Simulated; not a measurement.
Method: DFT PBE, scalar-relativistic, plane waves, PAW. All cells share a 420 eV cutoff and Γ-centred k meshes spaced at most about 0.3 Å⁻¹ (about 0.25 or finer for metals, 2π included). No spin polarisation in the final relaxations.

Temperature and zero-point effects are left out.

Two forms of Ti2AlN3 were relaxed alike.

A.

```yaml
crystal:
  lattice:
    - [-1.47259, 1.47259, 6.41002]
    - [1.47259, -1.47259, 6.41002]
    - [1.47259, 1.47259, -6.41002]
  atoms:
    - { symbol: Ti, position: [0.67072, 0.67072, 0.00000] }
    - { symbol: Ti, position: [0.32928, 0.32928, 0.00000] }
    - { symbol: Al, position: [0.00000, 0.00000, 0.00000] }
    - { symbol: N, position: [0.15987, 0.15987, 0.00000] }
    - { symbol: N, position: [0.84013, 0.84013, 0.00000] }
    - { symbol: N, position: [0.50000, 0.50000, 0.00000] }
```

B.

```yaml
crystal:
  lattice:
    - [-1.47099, 2.10324, 4.48777]
    - [1.47099, -2.10324, 4.48777]
    - [1.47099, 2.10324, -4.48777]
  atoms:
    - { symbol: Ti, position: [0.33321, 0.33321, 0.00000] }
    - { symbol: Ti, position: [0.66679, 0.66679, 0.00000] }
    - { symbol: Al, position: [0.00000, 0.00000, 0.00000] }
    - { symbol: N, position: [0.50000, 0.00000, 0.50000] }
    - { symbol: N, position: [0.84524, 0.34524, 0.50000] }
    - { symbol: N, position: [0.15476, 0.65476, 0.50000] }
```

Question: Which is lower in energy, and by how much?

Answer: A is lower, by 24 meV/atom. A has Ti and Al ordered on rock salt sites, space group I4/mmm (No. 139), 9.3 Å³/atom and no gap on its mesh; B has Ti and Al ordered on rock salt sites, space group Immm (No. 71), 9.3 Å³/atom and no gap. Counting N atoms around Al and Ti (those within 1.25 times the shortest such distance or 1.15 times the sum of covalent radii), A and B both have Ti 6, Al 6. Both come from invented guesses.

Cells relaxed within their symmetry can be saddle points.

Of two of the runs behind this (PBE cell relaxation; inputs of 6 atoms), the shorter took 6.5 min of wall time and the longer 12 min, on one thread of Intel Xeon at 2.5 GHz (Skylake/Cascade Lake). Launch command: `dft run input.yaml --threads 1 --pin off --max-ram 2560MiB --backend cpu --events-out ev --progress --plain --runs-dir out`. The hosts were shared, and the program was a development build.
